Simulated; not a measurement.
The calculation used an electronic-structure code, DFT PBE, scalar-relativistic, plane waves, PAW. All cells share a 420 eV cutoff and Γ-centred k meshes spaced at most about 0.3 Å⁻¹ (about 0.25 or finer for metals, 2π included). No spin polarisation.

These are static total energies at zero pressure.

Compare these two cells of Ir2Rh3, each relaxed at this level.

A. Space group P-6m2 (No. 187), hexagonal, a = 2.735 Å, c = 22.052 Å. Around Ir on a site of symmetry 3m lie 3 Rh at 2.71 Å and 9 Ir at 2.73–2.74 Å; Ir on a site of symmetry -6m2 is surrounded by 6 Rh at 2.70 Å and 6 Ir at 2.74 Å; around Ir on a second site of symmetry -6m2 lie 12 Ir at 2.73–2.74 Å; around Rh on its first site lie 12 Rh at 2.71–2.74 Å; Rh on its second site has 9 Rh at 2.71–2.74 Å and 3 Ir at 2.71 Å; 1 more site not described.

B. Space group P6_3/mmc (No. 194), hexagonal, a = 2.735 Å, c = 22.028 Å. Around Ir lie 6 Rh at 2.70–2.72 Å and 6 Ir at 2.74 Å; around Rh on a site of symmetry 3m lie 3 Ir at 2.70 Å and 9 Rh at 2.72–2.74 Å; Rh on a site of symmetry -6m2 has 6 Ir at 2.72 Å and 6 Rh at 2.74 Å.

Question: Which arrangement of the elements on these sites is preferred, and by what margin?

Answer: B is lower, by 12 meV/atom. The two share one framework of sites and differ in which element sits where. A has Ir and Rh ordered on hcp sites, space group P-6m2 (No. 187), 14.3 Å³/atom and no gap on its mesh; B has Ir and Rh ordered on hcp sites, space group P6_3/mmc (No. 194), 14.3 Å³/atom and no gap. Counting all near atoms (those within 1.25 times the shortest distance at each site), A and B both have Ir 12, Rh 12. Even the lower one lies +0.03 eV/atom against the reference forms of the elements (uncorrected), so neither is stable at this level. Both come from invented guesses.

The k mesh leaves some 4 meV/atom of noise in the energy of each metallic cell. Spin–orbit coupling, which can matter for Ir, is left out. Cells relaxed within their symmetry can be saddle points.
